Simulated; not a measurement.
# Ca started on a Ti site and Ti started on a Ca site in perovskite CaTiO3, 40 atoms, charge 0, part 2 of 3

unnamed code, PAW.

### Step 3. HSE06 single point

Input file in.yaml:

```yaml
crystal:
  lattice:
    - [7.682614, 0.000000, 0.000000]
    - [0.000000, 7.682614, 0.000000]
    - [0.000000, 0.000000, 7.682614]
  atoms:
    - { symbol: Ti, position: [0.997366, 0.076289, 0.007941] }
    - { symbol: Ti, position: [0.263015, 0.263855, 0.745486] }
    - { symbol: Ti, position: [0.252056, 0.756161, 0.255085] }
    - { symbol: Ti, position: [0.251134, 0.759622, 0.766027] }
    - { symbol: Ti, position: [0.741314, 0.252590, 0.261471] }
    - { symbol: Ti, position: [0.740513, 0.263216, 0.757752] }
    - { symbol: Ti, position: [0.767108, 0.755757, 0.246914] }
    - { symbol: Ti, position: [0.760364, 0.749880, 0.768587] }
    - { symbol: Ca, position: [0.998354, 0.985203, 0.550138] }
    - { symbol: Ca, position: [0.015309, 0.511003, 0.999317] }
    - { symbol: Ca, position: [0.007053, 0.487300, 0.512202] }
    - { symbol: Ca, position: [0.499723, 0.026893, 0.998477] }
    - { symbol: Ca, position: [0.518302, 0.987213, 0.502183] }
    - { symbol: Ca, position: [0.495474, 0.517147, 0.034988] }
    - { symbol: Ca, position: [0.503833, 0.559094, 0.505442] }
    - { symbol: Ca, position: [0.251934, 0.241555, 0.263466] }
    - { symbol: O, position: [0.295148, 0.292554, 0.982262] }
    - { symbol: O, position: [0.166674, 0.218477, 0.528022] }
    - { symbol: O, position: [0.250572, 0.691988, 0.992476] }
    - { symbol: O, position: [0.261794, 0.821765, 0.492545] }
    - { symbol: O, position: [0.683016, 0.279238, 0.988648] }
    - { symbol: O, position: [0.793604, 0.202892, 0.494978] }
    - { symbol: O, position: [0.758193, 0.679109, 0.995761] }
    - { symbol: O, position: [0.742011, 0.794816, 0.491067] }
    - { symbol: O, position: [0.976854, 0.269407, 0.163402] }
    - { symbol: O, position: [0.987352, 0.271367, 0.817013] }
    - { symbol: O, position: [0.997649, 0.688100, 0.269551] }
    - { symbol: O, position: [0.000208, 0.706055, 0.725567] }
    - { symbol: O, position: [0.523582, 0.161498, 0.269459] }
    - { symbol: O, position: [0.496643, 0.192674, 0.708558] }
    - { symbol: O, position: [0.501663, 0.795260, 0.225743] }
    - { symbol: O, position: [0.502297, 0.785562, 0.756061] }
    - { symbol: O, position: [0.165494, 0.979299, 0.151678] }
    - { symbol: O, position: [0.185231, 0.994136, 0.812451] }
    - { symbol: O, position: [0.296547, 0.523762, 0.294433] }
    - { symbol: O, position: [0.275095, 0.504082, 0.694657] }
    - { symbol: O, position: [0.814727, 0.983808, 0.162631] }
    - { symbol: O, position: [0.803883, 0.989864, 0.810877] }
    - { symbol: O, position: [0.702668, 0.490240, 0.287321] }
    - { symbol: O, position: [0.724930, 0.493982, 0.695988] }
  symmetry: { detect: false }
kpoints:
  mp_grid: { grid: [1, 1, 1], shift: [0.25, 0.25, 0.25] }
hamiltonian:
  xc: hse06
scf:
  occupations: { method: fermi_dirac, width: 0.01 }
output:
  forces: true
  eigenvalues: true
  populations: true
  eigenstates: { kpoints: [[0.25, 0.25, 0.25]], e_range: [-6.0, 6.0], localisation: true }
```

The run is started by

```console
> dft run in.yaml --threads 8 --pin off --max-ram 13300MiB --runs-dir r --events-out ev --progress --plain
```

The program printed:

```text
Pseudopotentials: kind: paw
Functional definition: HSE06
  parameter a = 0.25
  parameter omega = 0.11/bohr
  exchange = pbe_x - a*pbe_x_sr(omega) + a*exact_x_sr(omega)
  correlation = pbe_c
Crystal: 40 atoms, lattice volume = 453.448 Å³
Basis set: ecut = 420 eV, 8829 PW (Γ), exchange–correlation on 108×108×108 points (8 copies of the dense FFT grid, shifted against one another)
Bands: 200, of which v1, the nominal top of the filled ones, is band 160 counted from 1 (159 counted from 0)
Symmetry: 1 space group operations
k-points: 1
Non-local potential: Ti, projectors of the file, l = 0: 3, l = 1: 2, l = 2: 3, l = 3: 1
Non-local potential: Ca, projectors of the file, l = 0: 3, l = 1: 2, l = 2: 2
Non-local potential: O, projectors of the file, l = 0: 2, l = 1: 2, l = 2: 1
PAW form: soft (Blöchl's): semilocal exchange-correlation on the pseudo side does not see the compensation charge
PAW frozen core: Ti, regenerated for the run's functional, and the local potential with it (the file was generated under x = pbe(κ = 0.804, μ = 0.2195149727645171), c = pbe(β = 0.06672455060314922))
PAW frozen core: Ca, regenerated for the run's functional, and the local potential with it (the file was generated under x = pbe(κ = 0.804, μ = 0.2195149727645171), c = pbe(β = 0.06672455060314922))
PAW frozen core: O, regenerated for the run's functional, and the local potential with it (the file was generated under x = pbe(κ = 0.804, μ = 0.2195149727645171), c = pbe(β = 0.06672455060314922))
PAW one-centre angular grid: Ti, 590 points (default); XC on 64 Gauss nodes
PAW one-centre angular grid: Ca, 110 points (default); XC on 64 Gauss nodes
PAW one-centre angular grid: O, 110 points (default); XC on 96 Gauss nodes
Initial density: superposition of atomic densities (neutral atoms: chi_scale 0, normalization atom), corrected by the library's trained network
Initial wavefunctions: pseudopotential atomic-orbital guess
Functional: x = pbe(κ = 0.804, μ = 0.2195149727645171), c = pbe(β = 0.06672455060314922), warm-up for x = pbe(κ = 0.804, μ = 0.2195149727645171) + 0.25 (exact − pbe) at short range (hse, ω = 0.20786987370883472 Å⁻¹), c = pbe(β = 0.06672455060314922); HSE06 as pw.x's `hse` composes it (authors' and Libxc's form: `xc: wpbeh`)
SCF iter   1: F=—  HF=-48214.108189 eV  |F-HF|=—  |Δ(HF+E_count)|=         —  Δρ=3.19e-3  dr2=4.34e-2  ethr=1.77e-3  ⟨swp⟩=20.0  Hψ=985  notcnv=1
preconditioner: auto → none  [insulator: Δε(μ)=2.942 eV  Ē_g=12.957 eV  σ=0.010 eV  W_gap=1.00  n_scr=122 (ndim 8)  ℏωp=27.0 eV  f_vac=0.010  D(μ)=0.00/eV (n_scr^D=0)]
SCF iter   2: F=—  HF=-48214.113321 eV  |F-HF|=—  |Δ(HF+E_count)|=   5.13e-3  Δρ=1.42e-3  dr2=7.95e-3  ethr=1.36e-5  ⟨swp⟩=11.0  Hψ=675  notcnv=0  defer=2
SCF iter   3: F=—  HF=-48214.114735 eV  |F-HF|=—  |Δ(HF+E_count)|=   1.41e-3  Δρ=4.46e-4  dr2=9.28e-4  ethr=2.48e-6  ⟨swp⟩=9.0  Hψ=534  notcnv=0  defer=2
iter 4 solved again at ethr=1.67e-8 eV; its pass at ethr=2.90e-7 eV (dr2=5.33e-5 eV) is discarded
SCF iter   4: F=-48214.114648 eV  HF=-48214.114673 eV  |F-HF|=2.50e-5  |Δ(HF+E_count)|=   6.18e-5  Δρ=1.18e-4  dr2=5.35e-5  ethr=1.67e-8  ⟨swp⟩=3.0  Hψ=897  notcnv=0
SCF 1 stopped early in 4 iterations: F = -48214.114648 eV  dr2 = 5.35e-5
Initial density: handed on by an earlier stage of this run
Initial wavefunctions: those handed on with the density
Functional: x = pbe(κ = 0.804, μ = 0.2195149727645171) + 0.25 (exact − pbe) at short range (hse, ω = 0.20786987370883472 Å⁻¹), c = pbe(β = 0.06672455060314922); HSE06 as pw.x's `hse` composes it (authors' and Libxc's form: `xc: wpbeh`)
Exchange kernel: α = 0.2500, screened, ω = 0.2079 Å⁻¹, Wigner–Seitz truncation, v(0) = 752.4712 eV·Å³, q-mesh 1×1×1, nearest image of the exchange supercell L = 7.68 Å, pair-density grid 40×40×40, without the augmentation charges, whose exchange is taken in its separable form (sized by the pseudopotential files, 54×54×54 at the most)
Frozen-core exchange: fock
SCF iter   1: F=—  HF=-48214.386768 eV  |F-HF|=—  |Δ(HF+E_count)|=         —  Δρ=2.85e-2  dr2=5.60e0  ethr=1.67e-7  ⟨swp⟩=13.0  Hψ=1261  notcnv=0
preconditioner: auto → none  [insulator: Δε(μ)=5.335 eV  Ē_g=15.911 eV  σ=0.010 eV  W_gap=1.00  n_scr=122 (ndim 8)  ℏωp=27.0 eV  f_vac=0.010  D(μ)=0.00/eV (n_scr^D=0)]
SCF iter   2: F=—  HF=-48214.151398 eV  |F-HF|=—  |Δ(HF+E_count)|=   2.35e-1  Δρ=3.35e-2  dr2=6.05e0  ethr=1.67e-7  ⟨swp⟩=11.0  Hψ=1217  notcnv=0
SCF iter   3: F=—  HF=-48213.011384 eV  |F-HF|=—  |Δ(HF+E_count)|=    1.14e0  Δρ=4.99e-3  dr2=1.50e-1  ethr=1.67e-7  ⟨swp⟩=9.0  Hψ=1144  notcnv=0
SCF iter   4: F=—  HF=-48213.238807 eV  |F-HF|=—  |Δ(HF+E_count)|=   2.27e-1  Δρ=4.18e-3  dr2=1.10e-1  ethr=1.67e-7  ⟨swp⟩=5.0  Hψ=886  notcnv=0
SCF iter   5: F=—  HF=-48213.211534 eV  |F-HF|=—  |Δ(HF+E_count)|=   2.73e-2  Δρ=1.24e-3  dr2=5.62e-3  ethr=1.67e-7  ⟨swp⟩=5.0  Hψ=863  notcnv=0
SCF iter   6: F=—  HF=-48213.215997 eV  |F-HF|=—  |Δ(HF+E_count)|=   4.46e-3  Δρ=1.03e-3  dr2=5.30e-3  ethr=1.67e-7  ⟨swp⟩=5.0  Hψ=679  notcnv=0
SCF iter   7: F=—  HF=-48213.214846 eV  |F-HF|=—  |Δ(HF+E_count)|=   1.15e-3  Δρ=1.79e-4  dr2=1.90e-4  ethr=1.67e-7  ⟨swp⟩=4.0  Hψ=578  notcnv=0
SCF iter   8: F=—  HF=-48213.215179 eV  |F-HF|=—  |Δ(HF+E_count)|=   3.32e-4  Δρ=2.39e-4  dr2=3.33e-4  ethr=3.81e-8  ⟨swp⟩=6.0  Hψ=550  notcnv=0
SCF iter   9: F=-48213.215095 eV  HF=-48213.215109 eV  |F-HF|=1.49e-5  |Δ(HF+E_count)|=   6.92e-5  Δρ=6.04e-5  dr2=2.60e-5  ethr=3.81e-8  ⟨swp⟩=4.0  Hψ=446  notcnv=0
SCF 2 stopped early in 9 iterations: F = -48213.215095 eV  dr2 = 2.60e-5
  Residual-converged pass: ⟨swp⟩=4.0  Hψ=581  notcnv=0  max |occ|·‖R‖ = 4.4e-6 eV (tolerance 6.7e-6 eV)  dr2=2.63e-5  dr2_onsite=1.65e-6  max |Δocc| = 0.0e0
hybrid outer 1: dexx = +2.661e-1 eV, tail = 3.28e-4 eV
SCF iter   1: F=—  HF=-48213.209715 eV  |F-HF|=—  |Δ(HF+E_count)|=         —  Δρ=6.70e-5  dr2=1.35e-5  ethr=5.13e-7  ⟨swp⟩=10.0  Hψ=515  notcnv=0
preconditioner: auto → none  [insulator: Δε(μ)=4.522 eV  Ē_g=15.292 eV  σ=0.010 eV  W_gap=1.00  n_scr=122 (ndim 8)  ℏωp=27.0 eV  f_vac=0.012  D(μ)=0.00/eV (n_scr^D=0)]
SCF iter   2: F=—  HF=-48213.209723 eV  |F-HF|=—  |Δ(HF+E_count)|=   7.48e-6  Δρ=3.65e-5  dr2=6.79e-6  ethr=3.80e-9  ⟨swp⟩=9.0  Hψ=492  notcnv=0
SCF iter   3: F=—  HF=-48213.209721 eV  |F-HF|=—  |Δ(HF+E_count)|=   1.12e-6  Δρ=1.33e-5  dr2=6.05e-7  ethr=1.96e-9  ⟨swp⟩=3.0  Hψ=366  notcnv=0
SCF iter   4: F=—  HF=-48213.209722 eV  |F-HF|=—  |Δ(HF+E_count)|=   5.87e-7  Δρ=1.20e-5  dr2=9.12e-7  ethr=1.65e-10  ⟨swp⟩=8.0  Hψ=586  notcnv=0
SCF iter   5: F=—  HF=-48213.209722 eV  |F-HF|=—  |Δ(HF+E_count)|=   3.19e-8  Δρ=1.01e-5  dr2=7.34e-7  ethr=1.65e-10  ⟨swp⟩=4.0  Hψ=517  notcnv=0
SCF iter   6: F=—  HF=-48213.209722 eV  |F-HF|=—  |Δ(HF+E_count)|=   1.31e-7  Δρ=4.64e-6  dr2=1.75e-7  ethr=1.65e-10  ⟨swp⟩=2.0  Hψ=360  notcnv=0
SCF iter   7: F=-48213.209722 eV  HF=-48213.209722 eV  |F-HF|=4.20e-9  |Δ(HF+E_count)|=   2.61e-8  Δρ=8.31e-7  dr2=7.70e-9  ethr=4.65e-11  ⟨swp⟩=3.0  Hψ=421  notcnv=0
SCF 3 converged in 7 iterations: F = -48213.209722 eV  dr2 = 7.70e-9
  Residual-converged pass: ⟨swp⟩=3.0  Hψ=423  notcnv=0  max |occ|·‖R‖ = 1.4e-6 eV (tolerance 2.0e-6 eV)  dr2=7.43e-9  dr2_onsite=2.35e-10  max |Δocc| = 0.0e0
[... from here the SCF cycle lines were not kept, up to the last twenty ...]
hybrid outer 2: dexx = +8.593e-6 eV, tail = 6.27e-8 eV, Δε = 3.06e-3 eV (about 4.56e-5 eV left of the loop's levels), ΔF = 1.11e-2 eV/Å (tail 9.23e-4)
NSCF: frozen V_eff on 1 k-points
hybrid SCF converged: 2 outer / 16 inner (+4 warm-up), last move |dexx| = 8.59e-6 eV, tail = 6.27e-8 eV
Stability not checked: this state was not tested for a lower state beside it, because the functional holds exact exchange (a hybrid, or Hartree-Fock), whose exchange loop this test does not read (fock_operator; see scf.lower_state_search)
Free energy (F): -48213.209722 eV
Harris-Foulkes:  -48213.209722 eV  (|F-HF|=4.20e-9)
Internal energy: -48213.209722 eV  (E = F + TS)
E sigma→0 (E₀):  -48213.209722 eV
Fermi energy:    10.083664 eV
--- Per-component energies (eV) ---
  E_band       = -2898.290484
  E_kinetic    = 8675.800960
  E_local      = -19481.210578  (includes V_loc(G=0)·N_el)
  E_nonlocal   = 1627.112105
  E_hartree    = 7151.764635
  E_xc         = -2956.070111
  E_vxc        = -3701.496546  (∫ρ·V_xc dr)
  E_exx        = -1016.711485  (= α·E_x^exact, valence–valence)
  E_paw        = -18730.127617  (= ΣΔE_a)
  E_vpaw       = -2288.663415  (= ΣTr[D̂ρ^β])
  E_aug_tail   = 0.059131  (compensation charges beyond the density's cutoff)
  E_ewald      = -23480.593619
  E_core_change = -3.233144  (= ΣΔE_core)
  E_smearing   = -0.000000  (= −TS)
  E_closure    = 0.000001  (closes the sum)
  Σ components = -48213.209722   (vs F -48213.209722, Δ=7.28e-12)
--- Forces (eV/Å), atoms counted from 1 ---
  atom   1  Ti     0.11610086    -0.06606581     0.23612790
  atom   2  Ti    -0.03608768     0.01507543     0.08903867
  atom   3  Ti    -0.00928581    -0.23299784    -0.00978339
  atom   4  Ti    -0.09073891    -0.08086610     0.20938098
  atom   5  Ti    -0.19482045    -0.01208805     0.01535281
  atom   6  Ti    -0.10592287     0.11561618     0.13837609
  atom   7  Ti     0.13358911    -0.02529233    -0.01740744
  atom   8  Ti     0.04382722    -0.06467722     0.13746543
  atom   9  Ca     0.01781161     0.00828653    -0.07938516
  atom  10  Ca     0.02011827    -0.03658556     0.03117513
  atom  11  Ca     0.00485212    -0.00262132    -0.04179281
  atom  12  Ca    -0.03673848    -0.02966187     0.01459122
  atom  13  Ca    -0.04764043     0.03952236    -0.01554149
  atom  14  Ca    -0.02036736    -0.04485280    -0.00123750
  atom  15  Ca    -0.02659429    -0.04450218    -0.04058794
  atom  16  Ca     0.01036264     0.04129880    -0.01417562
  atom  17  O     -0.07306558    -0.06522536    -0.38084776
  atom  18  O      0.22040699     0.07412322     0.26589852
  atom  19  O      0.01990615     0.11943336    -0.24196074
  atom  20  O     -0.02421621    -0.07126848    -0.08911443
  atom  21  O      0.13488194    -0.02679231    -0.26460214
  atom  22  O     -0.06865178     0.09306817    -0.07276262
  atom  23  O      0.01922101     0.15148998    -0.16685769
  atom  24  O      0.06150177    -0.04922571    -0.09595844
  atom  25  O     -0.14290437    -0.21369878    -0.01348797
  atom  26  O     -0.11817012    -0.09569366     0.04777892
  atom  27  O     -0.15726431     0.09624432    -0.02221505
  atom  28  O     -0.06971916     0.09648639     0.10372014
  atom  29  O      0.35322564     0.21561069     0.05019709
  atom  30  O      0.00217031     0.15563094     0.02621302
  atom  31  O      0.00789998    -0.03269055     0.04716050
  atom  32  O      0.00822210    -0.01074332     0.04742368
  atom  33  O     -0.12715784     0.07527054    -0.04507213
  atom  34  O      0.05545227    -0.08821986    -0.02835256
  atom  35  O     -0.09105207     0.37269371    -0.03639882
  atom  36  O      0.02059292    -0.03911253     0.06801498
  atom  37  O      0.05105803    -0.01933947     0.03522669
  atom  38  O      0.02869604    -0.06130255    -0.00280755
  atom  39  O      0.07013574    -0.13516706    -0.02211295
  atom  40  O      0.04025015    -0.12111284     0.13895502
  max |Σ_I F_I| component: 3.65e-4 eV/Å
--- Band table (eV) ---
  k-point 0: bands = ["-52.9518", "-52.6404", "-52.5933", "-52.4716", "-52.4121", "-52.2821", "-52.1252", "-51.9189", "-32.9175", "-32.7326", "-32.4634", "-32.3406", "-32.3137", "-32.2752", "-32.1153", "-31.0332", "-27.6044", "-27.5770", "-27.5289", "-27.3523", "-27.3038", "-27.2811", "-27.2581", "-27.2258", "-27.2198", "-27.1820", "-27.1331", "-27.1248", "-27.0948", "-27.0716", "-27.0525", "-26.9744", "-26.9318", "-26.9207", "-26.8559", "-26.8203", "-26.7831", "-26.6421", "-26.6104", "-26.5864", "-12.7927", "-12.7244", "-12.7101", "-12.6649", "-12.5702", "-12.5255", "-12.5037", "-12.4679", "-12.4190", "-12.3849", "-12.3317", "-12.2439", "-12.1999", "-12.1513", "-12.1279", "-12.0967", "-12.0597", "-12.0478", "-12.0094", "-11.9797", "-11.9133", "-11.4177", "-11.2807", "-11.2135", "-10.5768", "-10.2298", "-10.1246", "-10.0677", "-9.9619", "-9.9097", "-9.8511", "-9.8269", "-9.7309", "-9.6965", "-9.6385", "-9.6150", "-9.5638", "-9.4912", "-9.4506", "-9.4404", "-9.3714", "-9.2933", "-9.2557", "-9.1297", "-8.9092", "-8.6248", "-8.5732", "-8.0467", "3.2227", "3.3209", "3.3919", "3.4102", "3.5180", "3.5708", "3.6370", "3.7119", "3.7477", "3.7986", "3.9073", "3.9626", "4.0302", "4.0776", "4.1452", "4.1684", "4.2913", "4.3379", "4.4031", "4.4709", "4.5302", "4.6150", "4.6455", "4.7065", "4.7786", "4.8505", "4.8890", "4.9515", "5.0113", "5.0704", "5.1426", "5.2254", "5.2793", "5.3059", "5.3729", "5.4233", "5.5392", "5.5737", "5.7127", "5.7892", "5.8745", "5.9924", "6.0606", "6.1390", "6.1660", "6.2755", "6.3442", "6.4254", "6.5143", "6.5925", "6.6389", "6.6857", "6.7446", "6.8394", "6.8723", "6.8835", "6.9132", "6.9681", "7.0259", "7.0500", "7.1079", "7.1623", "7.2233", "7.2775", "7.3717", "7.4236", "7.4579", "7.4985", "7.5819", "7.6269", "7.6955", "7.8230", "12.3445", "12.3943", "12.4658", "12.6274", "12.7451", "12.8067", "13.0298", "13.0802", "13.1367", "13.2012", "13.2625", "13.3336", "13.4153", "13.5061", "13.5549", "13.6382", "13.7570", "13.8317", "13.8975", "13.9375", "13.9721", "14.0264", "14.0682", "14.1978", "14.3273", "14.6226", "14.9593", "15.0150", "15.2028", "15.2262", "15.3975", "15.6757", "15.7667", "15.9225", "16.1138", "16.3572", "16.4537", "16.5308", "16.6461", "16.7105"]
--- Löwdin populations: 40 sites ---
  site symbol       q [e]
     0     Ti     10.4896
     1     Ti     10.6093
     2     Ti     10.5900
     3     Ti     10.5882
     4     Ti     10.6012
     5     Ti     10.5928
     6     Ti     10.5652
     7     Ti     10.5851
     8     Ca      8.2879
     9     Ca      8.2838
    10     Ca      8.2821
    11     Ca      8.2878
    12     Ca      8.2887
    13     Ca      8.2830
    14     Ca      8.2818
    15     Ca      8.2933
    16      O      7.0434
    17      O      7.0957
    18      O      6.8888
    19      O      6.9840
    20      O      6.9001
    21      O      6.9447
    22      O      6.8729
    23      O      6.9952
    24      O      6.9065
    25      O      6.8950
    26      O      6.8921
    27      O      6.9326
    28      O      7.0306
    29      O      6.9308
    30      O      6.9813
    31      O      6.9549
    32      O      6.8409
    33      O      6.8691
    34      O      7.0369
    35      O      6.9403
    36      O      6.7882
    37      O      6.8848
    38      O      6.9313
    39      O      6.9011
  spilling = 0.008278 (of n_electrons = 320.000000)
```

Run time: 37 s. Hardware: 8 threads of Intel Xeon 6975P-C, shared host; peak memory 2.1 GiB.

Top filled level 7.823 eV, lowest empty level 12.344 eV: 4.52 eV apart at the single k point (¼, ¼, ¼).

The states next to the gap (eigenstates.tsv), from the top filled level:

| level (eV) | spin | filling | atoms sharing it | main element | its share | largest atom |
| --- | --- | --- | --- | --- | --- | --- |
| -0.24 | both | 2.00 | 15.1 | O | 0.94 | O35 (0.15) |
| -0.20 | both | 2.00 | 11.6 | O | 0.94 | O18 (0.18) |
| -0.13 | both | 2.00 | 15.3 | O | 0.94 | O18 (0.13) |
| 0.00 | both | 2.00 | 8.3 | O | 0.93 | O18 (0.24) |
| 4.52 | both | 0.00 | 9.3 | Ti | 0.77 | Ti8 (0.21) |
| 4.57 | both | 0.00 | 8.6 | Ti | 0.78 | Ti1 (0.23) |
| 4.64 | both | 0.00 | 7.8 | Ti | 0.78 | Ti8 (0.21) |
| 4.80 | both | 0.00 | 7.7 | Ti | 0.77 | Ti1 (0.29) |

On these atoms HSE06 leaves forces up to 0.42 eV/Å (on O29), as they were relaxed at another level of theory (and may have been on other k points).

(Part 2 of 3 ends here.)
